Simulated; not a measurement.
## Calculated electric field gradients for RbMnO4

The cell is a COD entry whose atoms were relaxed with PBE, the cell held.

Space group Pnma (No. 62); a = 9.5411, b = 5.7392, c = 7.6363 Å.

```csv
site,Wyckoff,site symmetry,x,y,z
Rb,4c,.m.,0.3156,0.2500,0.6571
Mn,4c,.m.,0.4409,0.2500,0.1980
O9,4c,.m.,0.5970,0.2500,0.1192
O13,4c,.m.,0.3268,0.2500,0.0430
O17,8d,1,0.4191,0.0211,0.3177
```

One atom of each set is listed.

Level of theory: DFT, r2SCAN, plane waves and PAW, scalar-relativistic, 500 eV cutoff, Γ-centred 3×4×3 k-points, Fermi–Dirac smearing 0.02 eV.

C_Q = eQV_zz/h, which is 24.18 MHz for Q = 1 b and V_zz = 10²¹ V/m²; η = (V_xx − V_yy)/V_zz.

Rb-85: I = 5/2, Q = 276.0 mb; ⁵⁵Mn: I = 5/2, Q = 330.0 mb; ¹⁷O: I = 5/2, Q = -25.58 mb. Quadrupole moments are those of Pyykkö's year-2017 table.

```tsv
site	atoms	first shell	V_zz (10²¹ V/m²)	η	C_Q (MHz)
Rb	4	12 O at 2.95–3.44 Å	2.57	0.79	17.2
Mn	4	4 O at 1.61 Å	-0.48	0.27	-3.83
O9	4	1 Mn at 1.61 Å; also 1 Rb at 2.97 Å	4.87	0.09	-3.01
O13	4	1 Mn at 1.61 Å; also 3 Rb at 2.95–3.29 Å	5.00	0.13	-3.09
O17	8	1 Mn at 1.61 Å; also 3 Rb at 2.98–3.07 Å	5.41	0.14	-3.35
```

At O9, O13 and O17 V_zz points along its bond to Mn (within 3°) in each case.

The largest force is 0.7 eV/Å, so the atoms aren't at the calculated equilibrium and relaxing them would move these values. Without spin–orbit coupling (the program notes it for Rb) the gradients can shift by some per cent, and by up to a factor of two, as the program warns.

The run behind this (24 atoms in its input) needed 2.7 min (wall time) on one thread of Arm Neoverse V2. The command was `dft run input.yaml --threads 1 --pin off --max-ram 3072MiB --backend cpu --events-out ev --progress --plain --runs-dir out`. The host was shared, so the time is rough. The program was a development build.
